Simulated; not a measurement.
Theory: DFT PBE, scalar-relativistic, plane waves, PAW. All cells share a 420 eV cutoff and Γ-centred k meshes spaced about 0.3 Å⁻¹ or finer (0.25 for metals, 2π included). Collinear spin in cells that started with moments and kept them past the coarse steps, no spin elsewhere.

All energies are static (0 K, no zero-point motion). All come from trial cells, and lower structures may exist.

Question: Which of these relaxed structures of Yb3NbN4 is the lowest in energy?
A.

```cif
data_structure
_symmetry_space_group_name_H-M 'P-3m1'
_symmetry_Int_Tables_number 164
_cell_length_a 3.3526
_cell_length_b 3.3526
_cell_length_c 11.9049
_cell_angle_alpha 90.000
_cell_angle_beta 90.000
_cell_angle_gamma 120.000
_cell_volume 115.88
loop_
_atom_site_label
_atom_site_type_symbol
_atom_site_symmetry_multiplicity
_atom_site_Wyckoff_symbol
_atom_site_fract_x
_atom_site_fract_y
_atom_site_fract_z
_atom_site_occupancy
Yb1 Yb 2 d 0.33333 0.66667 0.77244 1
Yb2 Yb 1 a 0.00000 0.00000 0.00000 1
Nb1 Nb 1 b 0.00000 0.00000 0.50000 1
N1 N 2 d 0.33333 0.66667 0.12544 1
N2 N 2 d 0.33333 0.66667 0.58330 1
```

B.

```cif
data_structure
_symmetry_space_group_name_H-M 'P4/mmm'
_symmetry_Int_Tables_number 123
_cell_length_a 3.3267
_cell_length_b 3.3267
_cell_length_c 9.3697
_cell_angle_alpha 90.000
_cell_angle_beta 90.000
_cell_angle_gamma 90.000
_cell_volume 103.69
loop_
_atom_site_label
_atom_site_type_symbol
_atom_site_symmetry_multiplicity
_atom_site_Wyckoff_symbol
_atom_site_fract_x
_atom_site_fract_y
_atom_site_fract_z
_atom_site_occupancy
Yb1 Yb 2 h 0.50000 0.50000 0.75638 1
Yb2 Yb 1 b 0.00000 0.00000 0.50000 1
Nb1 Nb 1 a 0.00000 0.00000 0.00000 1
N1 N 2 g 0.00000 0.00000 0.22635 1
N2 N 1 c 0.50000 0.50000 0.00000 1
N3 N 1 d 0.50000 0.50000 0.50000 1
```

Answer: B. It has Yb and Nb ordered on rock salt sites, space group P4/mmm (No. 123); the next, A, with space group P-3m1 (No. 164), lies 223 meV/atom higher. Largest moments: B 0.3 μB, A 0.4 μB. Counting N atoms around Nb and Yb (those within 1.25 times the shortest such distance or 1.15 times the sum of covalent radii; a plus sign parts nearer from farther groups; a slash parts the counts of unlike sites), the lowest has Yb 6, Nb 2+4 and the next has Yb 4/6, Nb 6.

The 4f shell of Yb is treated without a Hubbard U. Another magnetic order may lie lower. Cells relaxed within their symmetry can be saddle points. Some structure types and database cells were kept out of the candidates from the start, so a known form may be missing.

Time and hardware: 4 of the runs behind this (inputs of 8 atoms; 1 unconverged or failed) lasted 2 to 11 min of wall time each, on one thread of AMD EPYC 7R43 (Zen 3). Launch command: `dft run input.yaml --threads 1 --pin off --max-ram 2560MiB --backend cpu --events-out ev --progress --plain --runs-dir out`. The hosts were shared, so the times are rough. The program was a development build.
